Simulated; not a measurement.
# CuRhO2: the cost of one run

Program: an electronic-structure code. Level of theory: DFT PBE, with the methods named in each step. These are calculated values, not measurements.

1 further run of the same task is left out (it didn't finish). Runs told in other sessions of the task aren't counted.

### Step 1. Starting point

It takes space group R-3m (No. 166, trigonal). Conventional cell: a = 3.075 Å, b = 3.075 Å, c = 17.165 Å, α = 90.00°, β = 90.00°, γ = 120.00°. Around Cu (site symmetry -3m) lie 2 O at 1.91 Å. Rh (site symmetry -3m) is surrounded by 6 O at 2.02 Å. Around O (site symmetry 3m) lie 1 Cu at 1.91 Å and 3 Rh at 2.02 Å.

Coordinates:

```cif
data_structure
_symmetry_space_group_name_H-M 'R-3m:H'
_symmetry_Int_Tables_number 166
_cell_length_a 3.0750
_cell_length_b 3.0750
_cell_length_c 17.1650
_cell_angle_alpha 90.000
_cell_angle_beta 90.000
_cell_angle_gamma 120.000
_cell_volume 140.56
loop_
_atom_site_label
_atom_site_type_symbol
_atom_site_symmetry_multiplicity
_atom_site_Wyckoff_symbol
_atom_site_fract_x
_atom_site_fract_y
_atom_site_fract_z
_atom_site_occupancy
Cu1 Cu 3 a 0.00000 0.00000 0.00000 1
Rh1 Rh 3 b 0.66667 0.33333 0.83333 1
O1 O 6 c 0.33333 0.66667 0.77767 1
```

The file gives the conventional cell by its symmetry; the runs use the cell typed in the input.

Atoms are numbered in the order of the input: Cu1, Rh2, O3, O4.

### Step 2. The bond as given, LAPW

Input file input.yaml:

```yaml
crystal:
  lattice:
    - [1.5375, 0.8876760389, 5.7216666667]
    - [-1.5375, 0.8876760389, 5.7216666667]
    - [0.0, -1.7753520778, 5.7216666667]
  atoms:
    - { symbol: Cu, position: [0.0, 0.0, 0.0] }
    - { symbol: Rh, position: [0.5, 0.5, 0.5] }
    - { symbol: O, position: [0.111, 0.111, 0.111] }
    - { symbol: O, position: [0.889, 0.889, 0.889] }
kpoints:
  mp_grid: { grid: [9, 9, 9] }
scf:
  occupations: { method: fermi_dirac, width: 0.05 }
hamiltonian:
  xc: pbe
  pseudopotentials: { kind: all_electron, lapw: { basis_error: 0.001 } }
output:
  forces: true
  stress: true
  eigenvalues: true
  populations: true
```

Started as:

```
> dft run input.yaml --threads 1 --pin off --max-ram 3072MiB --backend cpu --events-out ev --progress --plain --runs-dir out
```

Q: Estimate wall time and peak memory on 1 thread of AMD EPYC 7R43 (Zen 3), shared host.

About 2.1 min, with a peak of 0.91 GiB.
